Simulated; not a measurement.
Method: DFT PBE, scalar-relativistic, plane waves, PAW. Settings: cutoff 420 eV, Γ-centred meshes spaced at most about 0.3 Å⁻¹, and about 0.25 Å⁻¹ or finer for metals (2π included), Gaussian smearing. No spin polarisation.

All energies are static (0 K, no zero-point motion).

Question: Order these relaxed structures of NiGe3O4 by energy, lowest first, with the energy over the lowest of them.
A.

```cif
data_structure
_symmetry_space_group_name_H-M 'I-4m2'
_symmetry_Int_Tables_number 119
_cell_length_a 6.0919
_cell_length_b 6.0919
_cell_length_c 9.6861
_cell_angle_alpha 90.000
_cell_angle_beta 90.000
_cell_angle_gamma 90.000
_cell_volume 359.47
loop_
_atom_site_label
_atom_site_type_symbol
_atom_site_symmetry_multiplicity
_atom_site_Wyckoff_symbol
_atom_site_fract_x
_atom_site_fract_y
_atom_site_fract_z
_atom_site_occupancy
Ni1 Ni 2 d 0.50000 0.00000 0.25000 1
Ge1 Ge 4 f 0.50000 0.00000 0.02233 1
Ge2 Ge 2 c 0.00000 0.50000 0.25000 1
O1 O 8 i 0.20778 0.50000 0.11693 1
```

B.

```cif
data_structure
_symmetry_space_group_name_H-M 'P4mm'
_symmetry_Int_Tables_number 99
_cell_length_a 5.1425
_cell_length_b 5.1425
_cell_length_c 4.6879
_cell_angle_alpha 90.000
_cell_angle_beta 90.000
_cell_angle_gamma 90.000
_cell_volume 123.97
loop_
_atom_site_label
_atom_site_type_symbol
_atom_site_symmetry_multiplicity
_atom_site_Wyckoff_symbol
_atom_site_fract_x
_atom_site_fract_y
_atom_site_fract_z
_atom_site_occupancy
Ni1 Ni 1 a 0.00000 0.00000 0.07292 1
Ge1 Ge 2 c 0.50000 0.00000 0.78836 1
Ge2 Ge 1 b 0.50000 0.50000 0.25095 1
O1 O 4 d 0.25248 0.74752 0.01485 1
```

Answer: B (0 meV/atom), A (225 meV/atom). Forms: B P4mm; A I-4m2. A holds Ge–Ge units of three or more atoms (shortest 2.64 Å); in B the shortest Ge–Ge distance is 3.36 Å. Both come from invented guesses.

Weakly bound directions are ill-defined at this level, which has no dispersion term (P4mm, I-4m2), and this can change margins and order among such cells. In such compounds of Ni a zero gap at this level may well be an artefact, since no Hubbard U is applied. A magnetic state wasn't ruled out in cells without spin, among them P4mm. Cells relaxed within their symmetry can be saddle points. Some structure types and database cells were kept out of the candidates from the start, so a known form may be missing.
